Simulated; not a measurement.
InCuO: from a guess to a relaxed structure

Level of theory: DFT PBE, scalar-relativistic, plane waves, PAW. Cutoff 420 eV, Gaussian smearing, Γ-centred meshes. Cell and atoms relax first on a coarse mesh and then on a finer one. In between, the cell is made exact in the group found at 0.06 Å. In metals the finer mesh still leaves noise of several meV/atom or more. The steps can't lower the symmetry of their start. Collinear spin, starting moments Cu 1.0 μB; they died out on the coarse mesh, so the last step has no spin.

A trial structure of InCuO was built thus: random cell by space group and Wyckoff sites (P4/mmm, No. 123). Lengths were set from tabulated atomic sizes, so they are only a guess.

```xyz
3
Lattice="2.8988 0.0000 0.0000 0.0000 2.8988 0.0000 0.0000 0.0000 6.3978" Properties=species:S:1:pos:R:3 pbc="T T T"
In    0.0000    0.0000    0.0000
Cu    1.4494    1.4494    3.1989
O     0.0000    0.0000    3.1989
```

The zero of energy is the elements' standard structures at the same level (O₂ as a molecule); no fitted shifts are applied.

Question: Which structure results?

Answer: The symmetry stays P4/mmm (No. 123). The volume per atom shrinks by 14.4 %, from 17.9 to 15.3 Å³. The shortest distance goes from 2.05 Å (Cu–O) to 2.09 Å (Cu–O). The ratio c/a of the conventional cell changes by a factor of 0.81. Conventional cell: a = 2.955 Å, c = 5.271 Å. In is surrounded by 2 O at 2.64 Å, 4 In at 2.96 Å and 8 Cu at 3.36 Å; Cu has 4 O at 2.09 Å, 4 Cu at 2.96 Å and 8 In at 3.36 Å; O is surrounded by 4 Cu at 2.09 Å and 2 In at 2.64 Å.

```cif
data_structure
_symmetry_space_group_name_H-M 'P4/mmm'
_symmetry_Int_Tables_number 123
_cell_length_a 2.9553
_cell_length_b 2.9553
_cell_length_c 5.2707
_cell_angle_alpha 90.000
_cell_angle_beta 90.000
_cell_angle_gamma 90.000
_cell_volume 46.03
loop_
_atom_site_label
_atom_site_type_symbol
_atom_site_symmetry_multiplicity
_atom_site_Wyckoff_symbol
_atom_site_fract_x
_atom_site_fract_y
_atom_site_fract_z
_atom_site_occupancy
In1 In 1 a 0.00000 0.00000 0.00000 1
Cu1 Cu 1 d 0.50000 0.50000 0.50000 1
O1 O 1 b 0.00000 0.00000 0.50000 1
```

Question: Give its energy and gap.

Answer: The formation energy is −0.30 eV/atom and the gap on the 16×16×10 mesh of the 3-atom cell is 0 eV (a metal).

A negative formation energy is needed for stability but isn't enough: competing phases decide.

The last run used Gaussian smearing of 0.10 eV. No Hubbard U is applied to the 3d shell of Cu. A later test with randomly moved atoms led to a structure 251 meV/atom lower, so this end is a saddle point or a shallow minimum. In all, the 3 runs took 70 s on 1 thread of AMD EPYC 9R45 96-Core Processor (Zen 5), on a shared host.
